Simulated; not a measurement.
A relaxed cell of Te3O2 is given with its symmetry left out. The cell was found from a structure generator's guess, not taken from experiment.

All numbers below come from an electronic-structure code, DFT PBE, scalar-relativistic, plane waves, PAW. Cutoff 420 eV, Γ-centred mesh, Gaussian smearing, no spin polarisation.

```
Te O
1.0
     6.18333    0.00000    0.00000
    -3.09166    5.35492    0.00000
     0.00000    0.00000    4.85802
Te O
3 2
Direct
  0.50000 0.50000 0.00000
  0.50000 0.00000 0.00000
  0.00000 0.50000 0.00000
  0.33333 0.66667 0.27753
  0.66667 0.33333 0.72247
```

The zero of energy is the elements' standard structures at the same level (O₂ as a molecule); no fitted shifts are applied.

**Question.** Find its symmetry and describe it.

**Answer.** P-3m1 (No. 164). Conventional cell: a = 6.183 Å, c = 4.858 Å. Te has 2 O at 2.24 Å; O is surrounded by 3 Te at 2.24 Å.

**Question.** How far does it lie from the elements in energy?

**Answer.** −0.09 eV/atom.

**Question.** Is it a metal?

**Answer.** Yes, bands cross the Fermi level on the 6×6×8 mesh.

The last run used a 6×6×8 mesh (in the run's order of axes) for its 5-atom cell and Gaussian smearing of 0.10 eV. Weakly bound directions are ill-defined at this level, which has no dispersion term. Spin–orbit coupling, which can matter for Te, is left out. The cell is a metal run without spin; a magnetic state may lie lower. The reference form of Te is held partly by dispersion forces, which this level lacks. Symmetry constrained the relaxation, so the result can be a saddle point. Another cell of Te3O2 relaxed alike, in R-3m, lies 224 meV/atom lower, so this cell isn't the stable form at this level.

Wall time of the runs with 5 atoms in the input, where recorded: PBE single point, 10 s; PBE cell relaxation (3 runs), 85 s to 5.7 min each. They ran on one thread of Arm Neoverse V1. Launch command: `dft run input.yaml --threads 1 --pin off --max-ram 2560MiB --backend cpu --events-out ev --progress --plain --runs-dir out`. The times give a sense of scale, and aren't a controlled comparison. The hosts were shared with other jobs. The program was a development build.
